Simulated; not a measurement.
## The perfect (6,0) GaN nanotube

Aim: is the (6,0) GaN nanotube a metal or a semiconductor?

Main program and level: unnamed code; DFT PBE, plane waves, PAW; relaxation of a wire's period, in the first sound run; inputs show where later runs differ.

## (1) The structure

The cell holds 24 atoms: 12 Ga and 12 N. Its edges and angles: a = 12.920 Å, b = 12.920 Å, c = 5.550 Å, α = 90.0°, β = 90.0°, γ = 90.0°. Vacuum lies along a and b. The structure's axis is c.

Structure file:

```xyz
24
Lattice="12.9200 0.0000 0.0000 0.0000 12.9200 0.0000 0.0000 0.0000 5.5500" Properties=species:S:1:pos:R:3
Ga    3.4000    6.4599    0.0000
Ga    4.9299    9.1098    0.0000
Ga    4.9299    3.8099    0.0000
Ga    7.9898    9.1098    0.0000
Ga    7.9898    3.8099    0.0000
Ga    9.5198    6.4599    0.0000
N     3.4000    6.4599    1.8500
N     4.9299    9.1098    1.8500
N     4.9299    3.8099    1.8500
N     7.9898    9.1098    1.8500
N     7.9898    3.8099    1.8500
N     9.5198    6.4599    1.8500
Ga    3.8099    7.9898    2.7750
Ga    3.8099    4.9299    2.7750
Ga    6.4599    9.5198    2.7750
Ga    6.4599    3.4000    2.7750
Ga    9.1098    7.9898    2.7750
Ga    9.1098    4.9299    2.7750
N     3.8099    7.9898    4.6250
N     3.8099    4.9299    4.6250
N     6.4599    9.5198    4.6250
N     6.4599    3.4000    4.6250
N     9.1098    7.9898    4.6250
N     9.1098    4.9299    4.6250
```

## (2) Relaxation of atoms and period

Band widths follow the bond lengths, so the wire is relaxed first. The atoms and the third cell vector are free; the box across stays fixed as vacuum. A Fermi-Dirac smearing is set since the result may be a metal. The pressure printed is a third of the stress's trace over the whole box, vacuum included; only the stress along the axis is relaxed.

File input.yaml:

```yaml
crystal:
  lattice:
    - [12.92, 0.0, 0.0]
    - [0.0, 12.92, 0.0]
    - [0.0, 0.0, 5.55]
  atoms:
    - { symbol: Ga, position: [0.263157895, 0.499990354, 0.0] }
    - { symbol: Ga, position: [0.381574124, 0.70509328, 0.0] }
    - { symbol: Ga, position: [0.381574124, 0.294887428, 0.0] }
    - { symbol: Ga, position: [0.618406583, 0.70509328, 0.0] }
    - { symbol: Ga, position: [0.618406583, 0.294887428, 0.0] }
    - { symbol: Ga, position: [0.736822813, 0.499990354, 0.0] }
    - { symbol: "N", position: [0.263157895, 0.499990354, 0.333333333] }
    - { symbol: "N", position: [0.381574124, 0.70509328, 0.333333333] }
    - { symbol: "N", position: [0.381574124, 0.294887428, 0.333333333] }
    - { symbol: "N", position: [0.618406583, 0.70509328, 0.333333333] }
    - { symbol: "N", position: [0.618406583, 0.294887428, 0.333333333] }
    - { symbol: "N", position: [0.736822813, 0.499990354, 0.333333333] }
    - { symbol: Ga, position: [0.294887428, 0.618406583, 0.5] }
    - { symbol: Ga, position: [0.294887428, 0.381574124, 0.5] }
    - { symbol: Ga, position: [0.499990354, 0.736822813, 0.5] }
    - { symbol: Ga, position: [0.499990354, 0.263157895, 0.5] }
    - { symbol: Ga, position: [0.70509328, 0.618406583, 0.5] }
    - { symbol: Ga, position: [0.70509328, 0.381574124, 0.5] }
    - { symbol: "N", position: [0.294887428, 0.618406583, 0.833333333] }
    - { symbol: "N", position: [0.294887428, 0.381574124, 0.833333333] }
    - { symbol: "N", position: [0.499990354, 0.736822813, 0.833333333] }
    - { symbol: "N", position: [0.499990354, 0.263157895, 0.833333333] }
    - { symbol: "N", position: [0.70509328, 0.618406583, 0.833333333] }
    - { symbol: "N", position: [0.70509328, 0.381574124, 0.833333333] }
kpoints:
  mp_grid: { grid: [1, 1, 15] }
scf:
  occupations: { method: fermi_dirac, width: 0.05 }
hamiltonian:
  xc: pbe
relax:
  cell: { fix: [a, b, alpha, beta, gamma] }
  max_steps: 45
  f_tol: 0.03
```

Launch:

```bash
dft run input.yaml --threads 4 --pin off --max-ram 16384MiB --backend cpu --events-out ev --progress --plain --runs-dir out
```

Numbers of over 12 decimals in the logs are rounded to 6 here.

Output:

```text
Engine: dft, aarch64-unknown-linux-gnu
Pseudopotentials: kind: paw
Pseudopotential: Ga, paw, valence charge 13, recommended cutoff 420 eV (normal), Ga.paw
Pseudopotential: N, paw, valence charge 5, recommended cutoff 420 eV (normal), N.paw
Functional definition: PBE
  parameter kappa = 0.804
  parameter beta = 0.066725
  exchange = pbe_x(kappa = kappa, mu = beta*pi^2/3)
  correlation = pbe_c(beta = beta)
Crystal: 24 atoms, lattice volume = 926.442 Å³
Basis set: ecut = 420 eV, 18155 PW (Γ), exchange–correlation on 180×180×80 points (8 copies of the dense FFT grid, shifted against one another)
Bands: 132, of which v1, the nominal top of the filled ones, is band 108 counted from 1 (107 counted from 0)
Symmetry: 8 space group operations
Space group: P42mc (ITA 105), of the structure as read, at distance tolerance 9.7e-5 Å
k-points: 8 of 15 (time reversal used)
Non-local potential: Ga, projectors of the file, l = 0: 2, l = 1: 2, l = 2: 3, l = 3: 1
Non-local potential: N, projectors of the file, l = 0: 2, l = 1: 2, l = 2: 1
PAW form: soft (Blöchl's): semilocal exchange-correlation on the pseudo side does not see the compensation charge
PAW one-centre angular grid: Ga, 590 points (default); XC on 64 Gauss nodes
PAW one-centre angular grid: N, 110 points (default); XC on 64 Gauss nodes
Initial density: superposition of atomic densities (neutral atoms: chi_scale 0, normalization atom), corrected by the library's trained network
Initial wavefunctions: pseudopotential atomic-orbital guess
Functional: x = pbe(κ = 0.804, μ = 0.219515), c = pbe(β = 0.066725)
SCF iter   1: F=—  HF=-50002.775277 eV  |F-HF|=—  |Δ(HF+E_count)|=         —  Δρ=1.76e-3  dr2=2.49e-2  ethr=1.77e-3  ⟨swp⟩=6.4  Hψ=4491  notcnv=0  defer=28
preconditioner: auto → Resta (q_TF=auto, 2.140 Å⁻¹)  ε∞=2.5  [insulator: Δε(μ)=1.640 eV  Ē_g=14.708 eV  σ=0.050 eV  W_gap=1.00  n_scr=150 (ndim 8)  ℏωp=17.9 eV  f_vac=0.594  D(μ)=0.00/eV (n_scr^D=0)  ε∞_Penn≈2.5  vacuum switching on, ρ_ref=1.6e-2 e/Å³]
SCF iter   2: F=—  HF=-50002.785322 eV  |F-HF|=—  |Δ(HF+E_count)|=   1.00e-2  Δρ=8.59e-4  dr2=3.77e-3  ethr=1.15e-5  ⟨swp⟩=2.0  Hψ=1550  notcnv=0  defer=146
SCF iter   3: F=—  HF=-50002.789954 eV  |F-HF|=—  |Δ(HF+E_count)|=   4.63e-3  Δρ=3.45e-4  dr2=9.30e-4  ethr=1.75e-6  ⟨swp⟩=2.0  Hψ=1225  notcnv=0  defer=146
SCF iter   4: F=—  HF=-50002.790692 eV  |F-HF|=—  |Δ(HF+E_count)|=   7.39e-4  Δρ=7.34e-5  dr2=4.00e-5  ethr=4.30e-7  ⟨swp⟩=2.0  Hψ=1614  notcnv=0  defer=146
SCF iter   5: F=—  HF=-50002.790461 eV  |F-HF|=—  |Δ(HF+E_count)|=   2.31e-4  Δρ=3.07e-5  dr2=6.28e-6  ethr=1.85e-8  ⟨swp⟩=2.0  Hψ=1774  notcnv=0  defer=146
SCF iter   6: F=—  HF=-50002.790466 eV  |F-HF|=—  |Δ(HF+E_count)|=   4.15e-6  Δρ=1.10e-5  dr2=8.67e-7  ethr=2.91e-9  ⟨swp⟩=2.0  Hψ=1774  notcnv=0  defer=146
SCF iter   7: F=—  HF=-50002.790466 eV  |F-HF|=—  |Δ(HF+E_count)|=   8.90e-7  Δρ=4.04e-6  dr2=1.74e-7  ethr=4.01e-10  ⟨swp⟩=2.0  Hψ=1754  notcnv=0  defer=146
SCF iter   8: F=-50002.790466 eV  HF=-50002.790466 eV  |F-HF|=1.08e-8  |Δ(HF+E_count)|=   5.86e-9  Δρ=1.37e-6  dr2=1.06e-8  ethr=4.63e-11  ⟨swp⟩=4.0  Hψ=3153  notcnv=0
SCF 1 converged in 8 iterations: F = -50002.790466 eV  dr2 = 1.06e-8
  greatest PAW one-centre occupation: 0.996 electrons in one spin orbital (limit 2), on the Ga atom at site 17 (counted from 0), in its partial waves of l = 2
relax step   1: F+E_penalty+E_count = -50002.79046647 eV  Δ(F+E_penalty+E_count) = +0.000e0 eV  max|allowed force component| = 9.830e-1 eV/Å  Δτ_max = 0.0000 Å  P = +1.872 GPa  Ω = 926.442 Å³  fix = [a, b, alpha, beta, gamma]  reactions: a +2.358, b +2.358 GPa  (8 SCF iters, dr2 threshold 1.00e-7 eV, accepted)
Crystal: 24 atoms, lattice volume = 921.134 Å³
Basis set: ecut = 420 eV, 18043 PW (Γ), exchange–correlation on 180×180×80 points (8 copies of the dense FFT grid, shifted against one another)
Initial density: handed on by an earlier stage of this run
Initial wavefunctions: those handed on with the density
iter 1 solved again at ethr=7.79e-4 eV; its pass at ethr=3.10e-3 eV (dr2=1.68e0 eV) is discarded
SCF iter   1: F=—  HF=-50004.220482 eV  |F-HF|=—  |Δ(HF+E_count)|=         —  Δρ=9.06e-3  dr2=1.69e0  ethr=7.79e-4  ⟨swp⟩=3.2  Hψ=4612  notcnv=0
preconditioner: auto → Resta (q_TF=auto, 2.142 Å⁻¹)  ε∞=2.5  [insulator: Δε(μ)=1.760 eV  Ē_g=14.674 eV  σ=0.050 eV  W_gap=1.00  n_scr=150 (ndim 8)  ℏωp=18.0 eV  f_vac=0.589  D(μ)=0.00/eV (n_scr^D=0)  ε∞_Penn≈2.5  vacuum switching on, ρ_ref=1.6e-2 e/Å³]
SCF iter   2: F=—  HF=-50003.759690 eV  |F-HF|=—  |Δ(HF+E_count)|=   4.61e-1  Δρ=3.52e-3  dr2=9.70e-2  ethr=7.79e-4  ⟨swp⟩=4.0  Hψ=1674  notcnv=0
SCF iter   3: F=—  HF=-50003.734656 eV  |F-HF|=—  |Δ(HF+E_count)|=   2.50e-2  Δρ=1.13e-3  dr2=6.47e-3  ethr=4.49e-5  ⟨swp⟩=2.9  Hψ=1543  notcnv=0
SCF iter   4: F=—  HF=-50003.734615 eV  |F-HF|=—  |Δ(HF+E_count)|=   4.17e-5  Δρ=4.59e-4  dr2=1.53e-3  ethr=2.99e-6  ⟨swp⟩=2.0  Hψ=1947  notcnv=0
SCF iter   5: F=—  HF=-50003.733743 eV  |F-HF|=—  |Δ(HF+E_count)|=   8.72e-4  Δρ=1.28e-4  dr2=8.95e-5  ethr=7.10e-7  ⟨swp⟩=2.0  Hψ=1888  notcnv=0
SCF iter   6: F=—  HF=-50003.733790 eV  |F-HF|=—  |Δ(HF+E_count)|=   4.71e-5  Δρ=4.78e-5  dr2=2.03e-5  ethr=4.14e-8  ⟨swp⟩=2.8  Hψ=1880  notcnv=0
SCF iter   7: F=-50003.733784 eV  HF=-50003.733784 eV  |F-HF|=2.29e-7  |Δ(HF+E_count)|=   5.73e-6  Δρ=1.56e-5  dr2=2.23e-6  ethr=1.11e-9  ⟨swp⟩=3.0  Hψ=4593  notcnv=0
SCF 2 converged in 7 iterations: F = -50003.733784 eV  dr2 = 2.23e-6
  greatest PAW one-centre occupation: 0.996 electrons in one spin orbital (limit 2), on the Ga atom at site 16 (counted from 0), in its partial waves of l = 2
relax step   2: F+E_penalty+E_count = -50003.73378399 eV  Δ(F+E_penalty+E_count) = -9.433e-1 eV  max|allowed force component| = 3.296e-1 eV/Å  Δτ_max = 0.1247 Å  P = +0.754 GPa  Ω = 921.134 Å³  energy of the carried Pulay correction = +4.643e-3 eV  fix = [a, b, alpha, beta, gamma]  reactions: a +0.956, b +0.956 GPa  (7 SCF iters, dr2 threshold 2.40e-6 eV, accepted)
Crystal: 24 atoms, lattice volume = 917.524 Å³
Basis set: ecut = 420 eV, 17971 PW (Γ), exchange–correlation on 180×180×80 points (8 copies of the dense FFT grid, shifted against one another)
iter 1 solved again at ethr=2.19e-4 eV; its pass at ethr=3.10e-3 eV (dr2=4.73e-1 eV) is discarded
SCF iter   1: F=—  HF=-50003.989463 eV  |F-HF|=—  |Δ(HF+E_count)|=         —  Δρ=5.46e-3  dr2=4.90e-1  ethr=2.19e-4  ⟨swp⟩=3.0  Hψ=3856  notcnv=0
[...]
SCF 3 converged in 7 iterations: F = -50003.851972 eV  dr2 = 7.75e-7
  greatest PAW one-centre occupation: 0.996 electrons in one spin orbital (limit 2), on the Ga atom at site 14 (counted from 0), in its partial waves of l = 2
relax step   3: F+E_penalty+E_count = -50003.85197154 eV  Δ(F+E_penalty+E_count) = -1.182e-1 eV  max|allowed force component| = 2.512e-2 eV/Å  Δτ_max = 0.0708 Å  P = -0.070 GPa  Ω = 917.524 Å³  energy of the carried Pulay correction = +7.816e-3 eV  fix = [a, b, alpha, beta, gamma]  reactions: a -0.056, b -0.056 GPa  (7 SCF iters, dr2 threshold 2.40e-6 eV, accepted)
[...]
relax step   4: F+E_penalty+E_count = -50003.85283496 eV  Δ(F+E_penalty+E_count) = -8.634e-4 eV  max|allowed force component| = 2.041e-3 eV/Å  Δτ_max = 0.0048 Å  P = +0.007 GPa  Ω = 917.410 Å³  energy of the carried Pulay correction = +7.916e-3 eV  fix = [a, b, alpha, beta, gamma]  reactions: a +0.005, b +0.005 GPa  (7 SCF iters, dr2 threshold 2.38e-8 eV, accepted)
Initial wavefunctions: pseudopotential atomic-orbital guess (no wavefunctions were taken with the density)
iter 1 solved again at ethr=4.99e-8 eV; its pass at ethr=3.10e-3 eV (dr2=1.08e-4 eV) is discarded
SCF iter   1: F=—  HF=-50003.845619 eV  |F-HF|=—  |Δ(HF+E_count)|=         —  Δρ=3.46e-5  dr2=1.53e-6  ethr=4.99e-8  ⟨swp⟩=4.0  Hψ=7993  notcnv=0
preconditioner: auto → Resta (q_TF=auto, 2.144 Å⁻¹)  ε∞=2.5  [insulator: Δε(μ)=1.810 eV  Ē_g=14.735 eV  σ=0.050 eV  W_gap=1.00  n_scr=150 (ndim 8)  ℏωp=18.0 eV  f_vac=0.585  D(μ)=0.00/eV (n_scr^D=0)  ε∞_Penn≈2.5  vacuum switching on, ρ_ref=1.6e-2 e/Å³]
SCF iter   2: F=—  HF=-50003.845345 eV  |F-HF|=—  |Δ(HF+E_count)|=   2.74e-4  Δρ=1.84e-5  dr2=6.53e-7  ethr=7.06e-10  ⟨swp⟩=2.0  Hψ=1920  notcnv=0
SCF iter   3: F=—  HF=-50003.845346 eV  |F-HF|=—  |Δ(HF+E_count)|=   1.34e-6  Δρ=6.81e-6  dr2=1.04e-7  ethr=3.02e-10  ⟨swp⟩=2.0  Hψ=1796  notcnv=0
SCF iter   4: F=—  HF=-50003.845347 eV  |F-HF|=—  |Δ(HF+E_count)|=   1.76e-7  Δρ=8.27e-7  dr2=6.00e-9  ethr=4.80e-11  ⟨swp⟩=2.0  Hψ=1920  notcnv=0
SCF iter   5: F=—  HF=-50003.845347 eV  |F-HF|=—  |Δ(HF+E_count)|=  5.75e-10  Δρ=3.52e-7  dr2=6.70e-10  ethr=2.78e-12  ⟨swp⟩=2.0  Hψ=1348  notcnv=0
SCF iter   6: F=-50003.845347 eV  HF=-50003.845347 eV  |F-HF|=2.18e-11  |Δ(HF+E_count)|=  2.47e-10  Δρ=1.17e-7  dr2=4.45e-11  ethr=1.00e-12  ⟨swp⟩=5.0  Hψ=3712  notcnv=0
SCF 5 converged in 6 iterations: F = -50003.845347 eV  dr2 = 4.45e-11
  greatest PAW one-centre occupation: 0.996 electrons in one spin orbital (limit 2), on the Ga atom at site 13 (counted from 0), in its partial waves of l = 2
relax step   5: F+E_penalty+E_count = -50003.84534656 eV  Δ(F+E_penalty+E_count) = +7.488e-3 eV  max|allowed force component| = 2.399e-3 eV/Å  Δτ_max = 0.0000 Å  P = -0.004 GPa  Ω = 917.410 Å³  fix = [a, b, alpha, beta, gamma]  reactions: a +0.001, b +0.001 GPa  stress off target by 1.34e-2 GPa on what of the cell is left free  SCF on the basis re-selected at this cell (its energy is not comparable with the rows above)  (6 SCF iters)
basis re-selected at this cell: Δ(F+E_penalty+E_count) = +7.488e-3 eV, ΔP = -0.010 GPa vs the last step (what re-selecting the basis moved, of the pressure what is left beyond the Pulay correction that the steps carried, after the strain that the cell walked since its last selection, with what the two solves' SCF thresholds leave and, on support functions, any second-order correction that the steps lacked; it is no m [...]
SCF converged after 6 iterations
Free energy (F): -50003.845347 eV
Harris-Foulkes:  -50003.845347 eV  (|F-HF|=2.18e-11)
Internal energy: -50003.845347 eV  (E = F + TS)
E sigma→0 (E₀):  -50003.845347 eV
Entropy (-TS):   -0.000000 eV (-0.000 meV/atom)
Fermi energy:    -0.105868 eV
--- Per-component energies (eV) ---
  E_band       = -2336.099340
  E_kinetic    = 2929.417403
  E_local      = -75917.507668  (includes V_loc(G=0)·N_el)
  E_nonlocal   = 5675.170965
  E_hartree    = 35886.459820
  E_xc         = -1532.288794
  E_vxc        = -1588.984398  (∫ρ·V_xc dr)
  E_paw        = -25419.409891  (= ΣΔE_a)
  E_vpaw       = -5207.114795  (= ΣTr[D̂ρ^β])
  E_aug_tail   = -0.000402  (compensation charges beyond the density's cutoff)
  E_ewald      = 8374.313220
  E_smearing   = -0.000000  (= −TS)
  E_closure    = 0.000000  (closes the sum)
  Σ components = -50003.845347   (vs F -50003.845347, Δ=0.00e0)
--- Forces (eV/Å), atoms counted from 1 ---
  atom   1  Ga     0.00130860     0.00000000     0.00233192
  atom   2  Ga     0.00121158    -0.00164472     0.00234523
  atom   3  Ga     0.00121158     0.00164472     0.00234523
  atom   4  Ga    -0.00121158    -0.00164472     0.00234523
  atom   5  Ga    -0.00121158     0.00164472     0.00234523
  atom   6  Ga    -0.00130860     0.00000000     0.00233192
  atom   7  N     -0.00140270    -0.00000000    -0.00222609
  atom   8  N     -0.00085778     0.00139907    -0.00239870
  atom   9  N     -0.00085778    -0.00139907    -0.00239870
  atom  10  N      0.00085778     0.00139907    -0.00239870
  atom  11  N      0.00085778    -0.00139907    -0.00239870
  atom  12  N      0.00140270    -0.00000000    -0.00222609
  atom  13  Ga     0.00164472    -0.00121158     0.00234523
  atom  14  Ga     0.00164472     0.00121158     0.00234523
  atom  15  Ga     0.00000000    -0.00130860     0.00233192
  atom  16  Ga     0.00000000     0.00130860     0.00233192
  atom  17  Ga    -0.00164472    -0.00121158     0.00234523
  atom  18  Ga    -0.00164472     0.00121158     0.00234523
  atom  19  N     -0.00139907     0.00085778    -0.00239870
  atom  20  N     -0.00139907    -0.00085778    -0.00239870
  atom  21  N     -0.00000000     0.00140270    -0.00222609
  atom  22  N     -0.00000000    -0.00140270    -0.00222609
  atom  23  N      0.00139907     0.00085778    -0.00239870
  atom  24  N      0.00139907    -0.00085778    -0.00239870
  max |Σ_I F_I| component: 4.43e-6 eV/Å
--- Stress (GPa, compression-positive) ---
        0.001389       0.000000      -0.000000
        0.000000       0.001389      -0.000000
       -0.000000      -0.000000      -0.013438
  P = ⅓ Tr σ = -0.0036 GPa (-0.036 kbar)
--- Relaxed structure (4 steps of the walk, 4 accepted, 1 SCFs on fresh bases) ---
  F+E_penalty+E_count = -50003.84534656 eV   max|allowed force component| = 2.399e-3 eV/Å   (the final SCF, on the basis selected at the relaxed cell)
  cell:  # Å, volume = 917.4104 Å³
    - [12.92, 0.0, 0]
    - [0.0, 12.92, 0.0]
    - [0, 0.0, 5.495898]
  atoms:
    - { symbol: Ga, position: [0.262100, 0.499990, -0.0018482] }
    - { symbol: Ga, position: [0.381017, 0.706051, -0.00185419] }
    - { symbol: Ga, position: [0.381017, 0.293929, -0.00185419] }
    - { symbol: Ga, position: [0.618963, 0.706051, -0.00185419] }
    - { symbol: Ga, position: [0.618963, 0.293929, -0.00185419] }
    - { symbol: Ga, position: [0.737881, 0.499990, -0.0018482] }
    - { symbol: N, position: [0.248462, 0.499990, 0.335179] }
    - { symbol: N, position: [0.374205, 0.717857, 0.335189] }
    - { symbol: N, position: [0.374205, 0.282123, 0.335189] }
    - { symbol: N, position: [0.625776, 0.717857, 0.335189] }
    - { symbol: N, position: [0.625776, 0.282123, 0.335189] }
    - { symbol: N, position: [0.751519, 0.499990, 0.335179] }
    - { symbol: Ga, position: [0.293929, 0.618963, 0.498146] }
    - { symbol: Ga, position: [0.293929, 0.381017, 0.498146] }
    - { symbol: Ga, position: [0.499990, 0.737881, 0.498152] }
    - { symbol: Ga, position: [0.499990, 0.262100, 0.498152] }
    - { symbol: Ga, position: [0.706051, 0.618963, 0.498146] }
    - { symbol: Ga, position: [0.706051, 0.381017, 0.498146] }
    - { symbol: N, position: [0.282123, 0.625776, 0.835189] }
    - { symbol: N, position: [0.282123, 0.374205, 0.835189] }
    - { symbol: N, position: [0.499990, 0.751519, 0.835179] }
    - { symbol: N, position: [0.499990, 0.248462, 0.835179] }
    - { symbol: N, position: [0.717857, 0.625776, 0.835189] }
    - { symbol: N, position: [0.717857, 0.374205, 0.835189] }
```

It took 2.6 min on 4 threads of Arm Neoverse V1, shared host; peak memory 2.6 GiB; 10 min of CPU time.

Step by step:

```csv
step,energy less that of the first step (eV),largest force component (eV/Å),pressure (GPa),volume (Å³)
1,0.0000,0.9830,1.87,926.44
2,-0.9433,0.3296,0.75,921.13
3,-1.0615,0.0251,-0.07,917.52
4,-1.0624,0.0020,0.01,917.41
5*,-1.0549,0.0024,0.00,917.41
```

Relaxation steps marked * repeat the geometry before them on a plane-wave basis chosen anew for their cell, so energy and pressure can jump there.

Forces are held to the 8 operations that the run works with; a distortion that breaks them can't arise in this run.

```
cell as run  before  after  change
      c (Å)   5.550  5.496  -1.0 %
```

The atoms that moved most (Å, along periodic axes as changes of fractional coordinates times the final cell, across vacuum about the mean position):

```
atom      dx      dy     dz  length
 N11   0.095  -0.165  0.010   0.191
 N19  -0.165   0.095  0.010   0.191
 N23   0.165   0.095  0.010   0.191
 N10   0.095   0.165  0.010   0.191
  N9  -0.095  -0.165  0.010   0.191
 N20  -0.165  -0.095  0.010   0.191
  N8  -0.095   0.165  0.010   0.191
 N24   0.165  -0.095  0.010   0.191
```

Final coordinates:

```xyz
24
Lattice="12.9200 0.0000 0.0000 0.0000 12.9200 0.0000 0.0000 0.0000 5.4959" Properties=species:S:1:pos:R:3
Ga    3.3863    6.4599   -0.0102
Ga    4.9227    9.1222   -0.0102
Ga    4.9227    3.7976   -0.0102
Ga    7.9970    9.1222   -0.0102
Ga    7.9970    3.7976   -0.0102
Ga    9.5334    6.4599   -0.0102
N     3.2101    6.4599    1.8421
N     4.8347    9.2747    1.8422
N     4.8347    3.6450    1.8422
N     8.0850    9.2747    1.8422
N     8.0850    3.6450    1.8422
N     9.7096    6.4599    1.8421
Ga    3.7976    7.9970    2.7378
Ga    3.7976    4.9227    2.7378
Ga    6.4599    9.5334    2.7378
Ga    6.4599    3.3863    2.7378
Ga    9.1222    7.9970    2.7378
Ga    9.1222    4.9227    2.7378
N     3.6450    8.0850    4.5901
N     3.6450    4.8347    4.5901
N     6.4599    9.7096    4.5901
N     6.4599    3.2101    4.5901
N     9.2747    8.0850    4.5901
N     9.2747    4.8347    4.5901
```

Numbers from this step:

```
cell length along the wire : 5.496 Å
```

The cell's length comes to 5.496 Å with spin left out.

(Part 1 of 3 ends here.)

[Logs are printed without paths, hosts, clocks, repeated set-up lines and the standing remarks that a program may print on its own settings, such as how far it seeks lower states.]

[Hosts, paths, dates, database ids (printed as entryN), source tags and the programs' standing remarks are cut or masked in the printed files.]
